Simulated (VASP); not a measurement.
Crystal: Li6WO6.

```
CELL_PARAMETERS angstrom
2.83874 1.63895 4.51499
-2.83874 1.63895 4.51499
0.00000 -3.27789 4.51499
ATOMIC_POSITIONS crystal
Li 0.91451 0.28006 0.49033
Li 0.50967 0.08549 0.71994
Li 0.71994 0.50967 0.08549
Li 0.28006 0.49033 0.91451
Li 0.49033 0.91451 0.28006
Li 0.08549 0.71994 0.50967
W 0.00000 0.00000 0.00000
O 0.79518 0.09909 0.35231
O 0.64769 0.20482 0.90091
O 0.90091 0.64769 0.20482
O 0.09909 0.35231 0.79518
O 0.35231 0.79518 0.09909
O 0.20482 0.90091 0.64769
```

The cell comes from a database or a generator and needn't be the stable form of this composition.

Base run:

| Property | Result |
| --- | --- |
| Program | VASP 6.6.1 |
| Functional | r2SCAN |
| Potentials or basis | VASP PAW PBE potentials, release 64 (Li_sv, W_sv, O) |
| Cutoff | 520 eV |
| k mesh | 5 × 5 × 5 |
| Occupations | fermi-dirac, width 0.02 eV |
| Spin | no spin polarisation |

Its results: band gap on the k mesh 3.78 eV, indirect (least direct gap 3.81 eV); largest force 0.151 eV/Å.

Question: The run is repeated on the same cell with these changes: functional from r2SCAN to PBE. What comes out?

Answer: Band gap on the k mesh 3.42 eV, indirect (least direct gap 3.44 eV); largest force 0.137 eV/Å.

r2SCAN gives the wider gap, since meta-GGAs in the generalised Kohn-Sham scheme recover part of the derivative discontinuity.

Caveats: spin-orbit coupling is left out, which moves the levels of the heavy elements; an odd mesh through Γ misses points on the zone boundary, where band edges often lie; the PAW data sets were made with another functional, which shifts forces and pressure a little (some runs).

Of two timed runs behind this (inputs of 13 atoms), the shorter took 4.1 min of wall time and the longer 21 min, on one MPI rank of AMD EPYC 7R43 (Zen 3). Launch command: `mpirun -np 1 vasp_std > vasp.out`. The hosts were shared with other jobs, which can slow a run.
